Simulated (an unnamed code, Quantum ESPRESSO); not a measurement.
# Screening and band shifts of honeycomb InAs, 3 layers, AB stacking, part 2 of 6

Aim: how honeycomb InAs, 3 layers, AB stacking screens a field along its normal, and what the field does to its bands.

Quantum ESPRESSO 7.5; plane-wave DFT, LDA, GBRV ultrasoft pseudopotentials; geometry and cross-check by the unnamed code with PAW datasets.

So far: Set-up; Relaxation with the unnamed code.

**3. Ground state: no field**

The zero-field run is the reference. tefield and dipfield are on already, so that all runs share k-points and boundary.

Level of this step: plane-wave DFT, LDA, GBRV ultrasoft pseudopotentials (Quantum ESPRESSO 7.5).

The input, f0.in:

```
&control
  prefix = 'f0'
  outdir = './out'
  pseudo_dir = './pseudo'
  calculation = 'scf'
  tprnfor = .true.
  tefield = .true.
  dipfield = .true.
/
&system
  ibrav = 0
  nat = 6
  ntyp = 2
  ecutwfc = 40
  ecutrho = 200
  occupations = 'smearing'
  smearing = 'fd'
  degauss = 0.004
  edir = 3
  emaxpos = 0.97
  eopreg = 0.04
  eamp = 0.0
/
&electrons
  conv_thr = 1e-09
  mixing_beta = 0.4
  electron_maxstep = 120
  mixing_mode = 'plain'
/
ATOMIC_SPECIES
  As  74.9216  as_lda_v1.uspp.F.UPF
  In  114.8180  in_lda_v1.4.uspp.F.UPF
CELL_PARAMETERS angstrom
  4.34089603705424 0.00000000000000 -0.00000000000000
  -2.17044801852712 3.75932624327617 -0.00000000000000
  -0.00000000000000 -0.00000000000000 25.58000000000000
ATOMIC_POSITIONS crystal
  As  0.666666666667 0.333333333333 0.349085818733
  In  0.333333333333 0.666666666667 0.378709512773
  As  -0.000000000000 -0.000000000000 0.481706415584
  In  0.666666666667 0.333333333333 0.514302167437
  As  0.666666666667 0.333333333333 0.624919224277
  In  0.333333333333 0.666666666667 0.651276861196
K_POINTS automatic
  6 6 1 0 0 0
```

On the command line:

```console
$ OMP_NUM_THREADS=1 mpirun -n 4 pw.x -nk 2 -in f0.in > f0.out
```

What it wrote:

```text
Program PWSCF v.7.5 starts
[citation notice left out]

     Parallel version (MPI & OpenMP), running on       4 processor cores
     Number of MPI processes:                 4
     Threads/MPI process:                     1

     MPI processes distributed on     1 nodes
[...]
Current dimensions of program PWSCF are:
     Max number of different atomic species (ntypx) = 10
     Max number of k-points (npk) =  40000
     Max angular momentum in pseudopotentials (lmaxx) =  4
     Presently no symmetry can be used with electric field

     K-points division:     npool     =       2
     R & G space division:  proc/nbgrp/npool/nimage =       2
     Subspace diagonalization in iterative solution of the eigenvalue problem:
     a serial algorithm will be used

     Parallelization info
     --------------------
     sticks:   dense  smooth     PW     G-vecs:    dense   smooth      PW
     Min         462     372    120                67312    48220    8490
     Max         463     373    121                67329    48239    8491
     Sum         925     745    241               134641    96459   16981

     Using Slab Decomposition

     bravais-lattice index     =            0
     lattice parameter (alat)  =       8.2031  a.u.
     unit-cell volume          =    2816.9980 (a.u.)^3
     number of atoms/cell      =            6
     number of atomic types    =            2
     number of electrons       =        54.00
     number of Kohn-Sham states=           32
     kinetic-energy cutoff     =      40.0000  Ry
     charge density cutoff     =     200.0000  Ry
     scf convergence threshold =      1.0E-09
     mixing beta               =       0.4000
     number of iterations used =            8  plain     mixing
     Exchange-correlation=  SLA  PZ   NOGX NOGC
                           (   1   1   0   0   0   0   0)

     celldm(1)=   8.203105  celldm(2)=   0.000000  celldm(3)=   0.000000
     celldm(4)=   0.000000  celldm(5)=   0.000000  celldm(6)=   0.000000

     crystal axes: (cart. coord. in units of alat)
               a(1) = (   1.000000   0.000000  -0.000000 )
               a(2) = (  -0.500000   0.866025  -0.000000 )
               a(3) = (  -0.000000  -0.000000   5.892793 )

     reciprocal axes: (cart. coord. in units 2 pi/alat)
               b(1) = (  1.000000  0.577350  0.000000 )
               b(2) = (  0.000000  1.154701  0.000000 )
               b(3) = (  0.000000  0.000000  0.169699 )

     PseudoPot. # 1 for As read from file:
     ./pseudo/as_lda_v1.uspp.F.UPF
     Pseudo is Ultrasoft + core correction, Zval =  5.0
     Generated by new atomic code, or converted to UPF format
     Using radial grid of  875 points,  6 beta functions with:
                l(1) =   0
                l(2) =   0
                l(3) =   1
                l(4) =   1
                l(5) =   2
                l(6) =   2
     Q(r) pseudized with  8 coefficients,  rinner =    1.300   1.300   1.300
                                                       1.300   1.300

     PseudoPot. # 2 for In read from file:
     ./pseudo/in_lda_v1.4.uspp.F.UPF
     Pseudo is Ultrasoft + core correction, Zval = 13.0
     Generated by new atomic code, or converted to UPF format
     Using radial grid of  889 points,  6 beta functions with:
                l(1) =   0
                l(2) =   0
                l(3) =   1
                l(4) =   1
                l(5) =   2
                l(6) =   2
     Q(r) pseudized with  6 coefficients,  rinner =    1.400   1.400   1.400
                                                       1.400   1.400

     atomic species   valence    mass     pseudopotential
     As                5.00    74.92160     As( 1.00)
     In               13.00   114.81800     In( 1.00)

     No symmetry found

   Cartesian axes

     site n.     atom                  positions (alat units)
         1        As     tau(   1) = (   0.5000000   0.2886751   2.0570903  )
         2        In     tau(   2) = (  -0.0000000   0.5773503   2.2316566  )
         3        As     tau(   3) = (   0.0000000  -0.0000000   2.8385960  )
         4        In     tau(   4) = (   0.5000000   0.2886751   3.0306760  )
         5        As     tau(   5) = (   0.5000000   0.2886751   3.6825194  )
         6        In     tau(   6) = (  -0.0000000   0.5773503   3.8378395  )

     number of k points=    20  Fermi-Dirac smearing, width (Ry)=  0.0040
                       cart. coord. in units 2pi/alat
        k(    1) = (   0.0000000   0.0000000   0.0000000), wk =   0.0555556
        k(    2) = (   0.0000000   0.1924501   0.0000000), wk =   0.1111111
        k(    3) = (   0.0000000   0.3849002   0.0000000), wk =   0.1111111
        k(    4) = (   0.0000000  -0.5773503   0.0000000), wk =   0.0555556
        k(    5) = (   0.1666667   0.0962250   0.0000000), wk =   0.1111111
        k(    6) = (   0.1666667   0.2886751   0.0000000), wk =   0.1111111
        k(    7) = (   0.1666667   0.4811252   0.0000000), wk =   0.1111111
        k(    8) = (   0.1666667  -0.4811252   0.0000000), wk =   0.1111111
        k(    9) = (   0.1666667  -0.2886751   0.0000000), wk =   0.1111111
        k(   10) = (   0.1666667  -0.0962250   0.0000000), wk =   0.1111111
[...]
k(   20) = (  -0.5000000  -0.8660254   0.0000000), wk =   0.0555556

     Dense  grid:   134641 G-vectors     FFT dimensions: (  40,  40, 225)

     Smooth grid:    96459 G-vectors     FFT dimensions: (  36,  36, 200)

     Initial potential from superposition of free atoms

     starting charge      49.4994, renormalised to      54.0000

     negative rho (up, down):  5.509E-04 0.000E+00

     Adding external electric field

     Computed dipole along edir(3) :
        Dipole                1.9456 Ry au,          4.9452 Debye
        Dipole field          0.0087 Ry au,

        Potential amp.       -0.8055 Ry
        Total length         46.4056 bohr

     Starting wfcs are   39 randomized atomic wfcs

     Self-consistent Calculation

     iteration #  1     ecut=    40.00 Ry     beta= 0.40
     Davidson diagonalization with overlap
     ethr =  1.00E-02,  avg # of iterations = 10.1

     negative rho (up, down):  9.549E-05 0.000E+00

     Adding external electric field

     Computed dipole along edir(3) :
        Dipole              -35.3716 Ry au,        -89.9056 Debye
[...]
total energy              =    -518.66061853 Ry
     estimated scf accuracy    <       0.01532583 Ry

     iteration # 12     ecut=    40.00 Ry     beta= 0.40
[...]
negative rho (up, down):  1.093E-03 0.000E+00

[...]
Dipole                0.3357 Ry au,          0.8532 Debye
[...]
total energy              =    -518.66080626 Ry
     estimated scf accuracy    <       0.00247549 Ry

     iteration # 13     ecut=    40.00 Ry     beta= 0.40
[...]
negative rho (up, down):  8.114E-04 0.000E+00

[...]
Dipole                0.3501 Ry au,          0.8898 Debye
[...]
total energy              =    -518.66111667 Ry
     estimated scf accuracy    <       0.00009190 Ry

     iteration # 14     ecut=    40.00 Ry     beta= 0.40
[...]
negative rho (up, down):  4.397E-04 0.000E+00

[...]
Dipole                0.3502 Ry au,          0.8900 Debye
[...]
total energy              =    -518.66120745 Ry
     estimated scf accuracy    <       0.00002583 Ry

     iteration # 15     ecut=    40.00 Ry     beta= 0.40
[...]
negative rho (up, down):  3.968E-04 0.000E+00

[...]
Dipole                0.3543 Ry au,          0.9005 Debye
[...]
total energy              =    -518.66120938 Ry
     estimated scf accuracy    <       0.00001429 Ry

     iteration # 16     ecut=    40.00 Ry     beta= 0.40
[...]
negative rho (up, down):  3.580E-04 0.000E+00

[...]
Dipole                0.3547 Ry au,          0.9016 Debye
[...]
total energy              =    -518.66121017 Ry
     estimated scf accuracy    <       0.00000025 Ry

     iteration # 17     ecut=    40.00 Ry     beta= 0.40
[...]
negative rho (up, down):  3.557E-04 0.000E+00

[...]
Dipole                0.3548 Ry au,          0.9019 Debye
[...]
total energy              =    -518.66121038 Ry
     estimated scf accuracy    <       0.00000008 Ry

     iteration # 18     ecut=    40.00 Ry     beta= 0.40
[...]
negative rho (up, down):  3.499E-04 0.000E+00

[...]
Dipole                0.3549 Ry au,          0.9020 Debye
[...]
total energy              =    -518.66121040 Ry
     estimated scf accuracy    <          5.9E-09 Ry

     iteration # 19     ecut=    40.00 Ry     beta= 0.40
[...]
negative rho (up, down):  3.488E-04 0.000E+00

[...]
Dipole                0.3549 Ry au,          0.9021 Debye
[...]
total energy              =    -518.66121040 Ry
     estimated scf accuracy    <          2.2E-09 Ry

     iteration # 20     ecut=    40.00 Ry     beta= 0.40
[...]
negative rho (up, down):  3.487E-04 0.000E+00

[...]
Dipole                0.3550 Ry au,          0.9022 Debye
[...]
End of self-consistent calculation

          k = 0.0000 0.0000 0.0000 ( 12055 PWs)   bands (ev):

   -15.4596 -15.3683 -15.3683 -15.2803 -15.2803 -14.5288 -14.4298 -14.4298
   -14.3479 -14.3479 -14.2821 -14.2025 -14.2025 -14.1183 -14.1183 -12.2365
   -11.2231 -10.6340  -5.0445  -3.3760  -2.1568  -1.7082  -1.7082  -0.6114
    -0.6114  -0.4052  -0.3171  -0.3171   0.4521   0.6541   1.4279   3.3546

          k = 0.0000 0.1925 0.0000 ( 12044 PWs)   bands (ev):

   -15.4666 -15.3693 -15.3601 -15.2839 -15.2750 -14.5267 -14.4417 -14.4233
   -14.3517 -14.3426 -14.2865 -14.2061 -14.1968 -14.1220 -14.1114 -12.0251
   -11.0065 -10.4382  -5.0784  -3.9167  -3.3708  -2.5132  -2.0996  -1.8241
    -1.0793  -0.6316  -0.5828   0.4112   1.2400   1.6787   1.8884   3.0119

          k = 0.0000 0.3849 0.0000 ( 12044 PWs)   bands (ev):

   -15.4923 -15.3601 -15.3482 -15.2899 -15.2592 -14.5388 -14.4491 -14.4144
   -14.3586 -14.3275 -14.3089 -14.2003 -14.1893 -14.1281 -14.0933 -11.5020
   -10.4614  -9.9766  -6.0039  -5.2275  -4.6272  -3.1892  -2.7001  -1.8087
    -1.7215  -1.0940  -0.6629   0.1601   0.9509   1.2604   2.0821   3.0899

          k = 0.0000-0.5774 0.0000 ( 12058 PWs)   bands (ev):

   -15.5077 -15.3538 -15.3444 -15.2919 -15.2490 -14.5514 -14.4466 -14.4117
   -14.3615 -14.3234 -14.3180 -14.1950 -14.1871 -14.1302 -14.0826 -11.1507
   -10.0809  -9.7066  -6.6890  -5.9607  -5.3002  -2.9475  -2.9221  -1.9771
    -1.6246  -1.3180  -0.7682  -0.0566   0.6384   0.9067   2.0557   2.7499

          k = 0.1667 0.0962 0.0000 ( 12044 PWs)   bands (ev):

   -15.4666 -15.3693 -15.3601 -15.2839 -15.2750 -14.5267 -14.4417 -14.4233
   -14.3517 -14.3426 -14.2865 -14.2061 -14.1968 -14.1220 -14.1114 -12.0251
   -11.0065 -10.4382  -5.0784  -3.9167  -3.3708  -2.5132  -2.0996  -1.8241
    -1.0793  -0.6316  -0.5828   0.4112   1.2400   1.6787   1.8884   3.0123

          k = 0.1667 0.2887 0.0000 ( 12020 PWs)   bands (ev):

   -15.4819 -15.3663 -15.3498 -15.2878 -15.2654 -14.5313 -14.4500 -14.4174
   -14.3550 -14.3341 -14.2992 -14.2049 -14.1907 -14.1258 -14.1001 -11.6516
   -10.6189 -10.1027  -5.6154  -4.7807  -4.3166  -3.1125  -2.8872  -1.9728
    -1.8497  -1.4067  -0.3858   0.3806   1.9756   2.1792   2.4781   2.8524

[...]
the Fermi energy is    -0.2525 ev

!    total energy              =    -518.66121040 Ry
     estimated scf accuracy    <          9.1E-11 Ry
     smearing contrib. (-TS)   =      -0.00094279 Ry
     internal energy E=F+TS    =    -518.66026761 Ry

     The total energy is F=E-TS. E is the sum of the following terms:
     one-electron contribution =   -2035.54586692 Ry
     hartree contribution      =    1040.24140302 Ry
     xc contribution           =    -204.63867031 Ry
     ewald contribution        =     681.28230455 Ry
     electric field correction =       0.00056205 Ry

     convergence has been achieved in  20 iterations

     negative rho (up, down):  3.487E-04 0.000E+00

     Forces acting on atoms (cartesian axes, Ry/au):

     atom    1 type  1   force =     0.00000006   -0.00000006    0.00944540
     atom    2 type  2   force =     0.00000011   -0.00000002   -0.00540842
     atom    3 type  1   force =     0.00000000   -0.00000005    0.00409575
     atom    4 type  2   force =    -0.00000011    0.00000025   -0.00070046
     atom    5 type  1   force =     0.00000004   -0.00000016    0.00199756
     atom    6 type  2   force =    -0.00000010    0.00000004   -0.00942983

     Total force =     0.015121     Total SCF correction =     0.000045

[...]
=------------------------------------------------------------------------------=
   JOB DONE.
=------------------------------------------------------------------------------=
[key lines of the parts left out:]
Dipole field          0.0016 Ry au,
```

Numbers from this step:

* free energy: -7056.7453 eV
* energy at zero smearing: -7056.7388 eV
* Fermi energy: -0.2525 eV
* dipole along the normal: 0.1878 e·Å
* valence top, on the run's zero: -0.3171 eV
* conduction bottom, on the run's zero: -0.3171 eV
* gap by band count: 1.69e-7 eV

By routine:

```csv
routine,calls
PWSCF,1
electrons,1
c_bands,20
cegterg,206
h_psi,1449
fftw,58668
vloc_psi,1449
sum_band,20
calbec,1689
add_vuspsi,1449
s_psi,1449
h_psi:calbec,1449
newd,21
init_run,1
```

By band count these two levels touch or overlap: there is no gap, and they are no band edges.

The run needed 20 iterations to bring the estimated error under 1e-09 Ry; the largest force on any atom, held or free, is 0.24 eV/Å.

**4. Electrostatic potential**

The vacuum level is read from the electrostatic potential (plot_num = 11), averaged over planes.

The input, f0.pot.in:

```
&inputpp
  prefix = 'f0'
  outdir = './out'
  filplot = 'f0.pot.dat'
  plot_num = 11
/
```

On the command line:

```console
$ OMP_NUM_THREADS=1 mpirun -n 4 pp.x -in f0.pot.in > f0.pot.out
```

This step gave:

| Property | Result |
| --- | --- |
| work function of the upper face | 3.570 eV |
| slope of the potential above | 1.82e-4 eV/Å |
| upper vacuum line continued to the top atoms, over the Fermi level | 3.569 eV |
| work function of the lower face | 5.653 eV |
| slope of the potential below | -1.72e-5 eV/Å |
| lower vacuum line continued to the bottom atoms, over the Fermi level | 5.653 eV |

The vacuum is flat to 0.2 meV/Å, so its level is well defined. Inside the slab the curve depends on the local part of the pseudopotentials; only the vacuum level has a meaning of its own.

[end of part 2 of 6]

[Logs are printed without paths, hosts, clocks, repeated set-up lines and the standing remarks that a program may print on its own settings, such as how far it seeks lower states.]

[Hosts, paths, dates, database ids (printed as entryN), source tags and the programs' standing remarks are cut or masked in the printed files.]

[Maps of the electrostatic potential energy from the unnamed code leave out the sawtooth potential of an applied field or a dipole correction, so their vacuum need not be flat; planar profiles and work functions include it.]
